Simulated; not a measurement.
Level of theory: DFT PBE, scalar-relativistic, plane waves, PAW, and for the lanthanide a 4f-in-core norm-conserving potential. Settings: cutoff 690 eV, Γ-centred meshes spaced at most about 0.3 Å⁻¹, and about 0.25 Å⁻¹ or finer for metals (2π included), Gaussian smearing. No spin polarisation.

All energies are static (0 K, no zero-point motion).

Question: Which of these relaxed structures of Ho₃PRu is the lowest in energy?
A.

```
Ho P Ru
1.0
     6.16495    0.00000    0.00000
    -3.08247    5.33900    0.00000
     0.00000    0.00000    4.31849
Ho P Ru
3 1 1
Direct
  0.50000 0.00000 0.00000
  0.00000 0.50000 0.00000
  0.50000 0.50000 0.00000
  0.00000 0.00000 0.50000
  0.00000 0.00000 0.00000
```

B.

```
Ho P Ru
1.0
     5.16687    0.00000    0.00000
     0.00000    5.16687    0.00000
     0.00000    0.00000    5.16687
Ho P Ru
3 1 1
Direct
  0.50000 0.00000 0.00000
  0.00000 0.50000 0.00000
  0.00000 0.00000 0.50000
  0.50000 0.50000 0.50000
  0.00000 0.00000 0.00000
```

C.

```
Ho P Ru
1.0
     5.11105    0.00000    0.00000
     0.00000    5.11105    0.00000
     0.00000    0.00000    5.11105
Ho P Ru
3 1 1
Direct
  0.00000 0.50000 0.50000
  0.50000 0.00000 0.50000
  0.50000 0.50000 0.00000
  0.50000 0.50000 0.50000
  0.00000 0.00000 0.00000
```

Answer: B. The next of these, C, lies 63 meV/atom higher. Forms: B antiperovskite type, Pm-3m; C antiperovskite type, Pm-3m; A P6/mmm. Counting Ho or Ru atoms around P (for each partner element, those within 1.25 times its shortest distance or 1.15 times the sum of covalent radii, where it is the nearest in units of that sum or under 1.3; a plus sign parts groups by distance over the sum of covalent radii; the shortest distance is added where it exceeds 1.18 times the sum of covalent radii): B has P 12 from 3.7 Å; C has P 6; A has P 2+12. All come from invented guesses.

Cells relaxed within their symmetry can be saddle points. Some types were kept out of the candidates beforehand, so the set may lack a known form.

The lanthanide is trivalent by construction, without f bands, f moments or other valences.
